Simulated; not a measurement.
Level: r2SCAN, no spin polarisation; 500 eV; 4×4×4 Γ-centred mesh; fermi-dirac occupations (width 0.1 eV); the program, fixed geometry.

Computed maps in the lattice plane spanned by b (left to right, 7.08 Å, 21 points from zero) and c (bottom to top, 6.58 Å, 20 points from zero), 90° apart, at height 0.000 along a. The fields are smooth PAW ones with compensation charges, not the true ones near nuclei.

Valence density. Digits on a logarithmic scale: 0 up to 0.03 e/Å³, each further digit a factor of 1.6, 9 from 1.3 e/Å³ up:
```
569999742000001245555
679999853100002467777
789999853100013578888
879999753200013688578
767887543100013688478
655554432100003578888
543333221000002467887
421111110000001356665
321000000000001345654
421110000000002468986
532332210000003599998
644555431000013799999
656777642100013799999
667888764100013699999
578858864200012469986
578837864200001245554
468888864100000122223
357888753100000001112
346777642000000001112
457887642000000123333
```

Task: The cell is Li2CdSnS4. Which atoms lie within 0.2 Å of this plane, and where (fractions of b and c)?

Result: Cd at (0.85, 0.37), Sn at (0.17, 0.88), S at (0.87, 0.77), S at (0.19, 0.22). The whole cell:
```xyz
16
Lattice="7.9941 0.0000 0.0000 0.0000 7.0771 0.0000 0.0000 0.0000 6.5801" Properties=species:S:1:pos:R:3 pbc="T T T"
Cd    0.0000    6.0335    2.4460
Cd    3.9971    1.0435    5.7360
Sn    3.9971    5.8466    2.4680
Sn    0.0000    1.2305    5.7581
Li    6.0324    4.7338    5.7708
Li    5.9588    2.3432    2.4807
Li    1.9618    4.7338    5.7708
Li    2.0353    2.3432    2.4807
S     0.0000    6.1280    5.0781
S     3.9971    0.9491    1.7881
S     5.8300    4.7326    1.6698
S     6.1611    2.3445    4.9598
S     2.1641    4.7326    1.6698
S     1.8330    2.3445    4.9598
S     3.9971    5.7125    4.7448
S     0.0000    1.3645    1.4547
```

Origin: a known structure type with other elements, at an estimated volume, so it need not be a known compound. Caveats: atoms or cell far from equilibrium.

Time and hardware: the run behind this (16 atoms in its input) took 1.7 min of wall time on one thread (processor not recorded). The program was a development build.
